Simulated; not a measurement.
This is a relaxation of cell and atoms with a PAW code on a 12-atom cell of Ca₃MgF₈ built on the fluorite structure (relaxed group Cmmm); the level of theory is r2SCAN. The starting cell comes from a relaxation with PBE.

```yaml
crystal:
  lattice:
    - [3.7805432327, -5.3961178821, 0.0]
    - [3.7805432327, 5.3961178821, 0.0]
    - [0.0, 0.0, 3.8402602275]
  atoms:
    - { symbol: Mg, position: [0.0, 0.0, 0.0] }
    - { symbol: F, position: [0.3746400978, 0.6253599022, 0.5] }
    - { symbol: F, position: [0.1168035023, 0.8831964977, 0.5] }
    - { symbol: Ca, position: [0.5, 0.0, 0.5] }
    - { symbol: F, position: [0.885190884, 0.6436927033, 0.0] }
    - { symbol: F, position: [0.6436927033, 0.885190884, 0.0] }
    - { symbol: Ca, position: [0.0, 0.5, 0.5] }
    - { symbol: F, position: [0.3563072967, 0.114809116, 0.0] }
    - { symbol: F, position: [0.114809116, 0.3563072967, 0.0] }
    - { symbol: Ca, position: [0.5, 0.5, 0.0] }
    - { symbol: F, position: [0.8831964977, 0.1168035023, 0.5] }
    - { symbol: F, position: [0.6253599022, 0.3746400978, 0.5] }
kpoints:
  mp_grid: { grid: [4, 4, 6] }
hamiltonian:
  xc: r2scan
scf:
  occupations: { method: fermi_dirac, width: 0.02 }
relax:
  f_tol: 0.005
  cell: {}
output:
  write_density: true
  write_potential: true
  elf: true
  volumetric_format: npy
```

The output follows, shortened, with numbered blanks.
```
Pseudopotential: Mg, paw, valence charge 10, recommended cutoff 500 eV (meta_gga)
Pseudopotential: F, paw, valence charge 7, recommended cutoff 500 eV (meta_gga)
Pseudopotential: Ca, paw, valence charge 10, recommended cutoff 500 eV (meta_gga)
Functional definition: r2SCAN
Crystal: 12 atoms, lattice volume = 156.685 Å³
Basis set: ecut = 500 eV, 3933 PW (Γ)
Bands: 60, of which v1, the nominal top of the filled ones, is band 48 counted from 1 (47 counted from 0)
Symmetry: 8 space group operations
Space group: Cmmm (ITA 65)
k-points: 28 of 96
preconditioner: auto → Resta (q_TF=auto, 2.514 Å⁻¹)  ε∞=3.0  [insulator: Δε(μ)=7.502 eV  σ=0.020 eV  ℏωp=26.9 eV]
relax step 1: F+E_penalty+E_count = -13895.08615707 eV  max|allowed force component| = 1.231e-2 eV/Å  Δτ_max = 0.0000 Å  P = -3.507 GPa  Ω = 156.685 Å³
--- Relaxed structure (5 steps of the walk, 5 accepted, 1 SCFs on fresh bases) ---
[1]
```

Q: Fill in the blanks. They hold the relaxed structure.

A:
```
[1]
  F+E_penalty+E_count = -13895.15671263 eV   max|allowed force component| = 7.465e-4 eV/Å
  cell:  # Å, volume = 150.4342 Å³
    - [3.730651, -5.324845, 0.000000]
    - [3.730651, 5.324845, 0.000000]
    - [0.000000, 0.000000, 3.786386]
  atoms:
    - { symbol: Mg, position: [0.000000, 0.000000, 0.000000] }
    - { symbol: F, position: [0.374711, 0.625289, 0.500000] }
    - { symbol: F, position: [0.116328, 0.883672, 0.500000] }
    - { symbol: Ca, position: [0.500000, 0.000000, 0.500000] }
    - { symbol: F, position: [0.885535, 0.644348, 0.000000] }
    - { symbol: F, position: [0.644348, 0.885535, 0.000000] }
    - { symbol: Ca, position: [0.000000, 0.500000, 0.500000] }
    - { symbol: F, position: [0.355652, 0.114465, 0.000000] }
    - { symbol: F, position: [0.114465, 0.355652, 0.000000] }
    - { symbol: Ca, position: [0.500000, 0.500000, 0.000000] }
    - { symbol: F, position: [0.883672, 0.116328, 0.500000] }
    - { symbol: F, position: [0.625289, 0.374711, 0.500000] }
```
The trailing digits, and the zero of the energies, depend on the potentials and thresholds.

The walk took 5 steps and changed the volume by -4.0 %. The last SCF, on a fresh basis, lies 5.9 meV an atom below the first. At the end: it is orthorhombic, Cmmm (No. 65); conventional cell a = 7.461 Å, b = 10.650 Å, c = 3.786 Å, 12.54 Å³ an atom. Around Mg lie 8 F at 2.17–2.26 Å; around F lie 4 Ca at 2.29–2.32 Å; around F lie 2 Mg at 2.26 Å and 2 Ca at 2.35 Å; around Ca lie 8 F at 2.29–2.35 Å; around F lie 1 Mg at 2.17 Å and 3 Ca at 2.34–2.36 Å; around Ca lie 8 F at 2.32–2.36 Å.

Wall time 40 s on 1 × NVIDIA H100 80GB HBM3 with 2 threads of AMD EPYC 7R13 Processor (Zen 3) (shared host), load about 2.4 per core; peak host memory 1.5 GiB.

The structure was generated, not taken from experiment, and needn't be the ground state; spin polarisation is off.
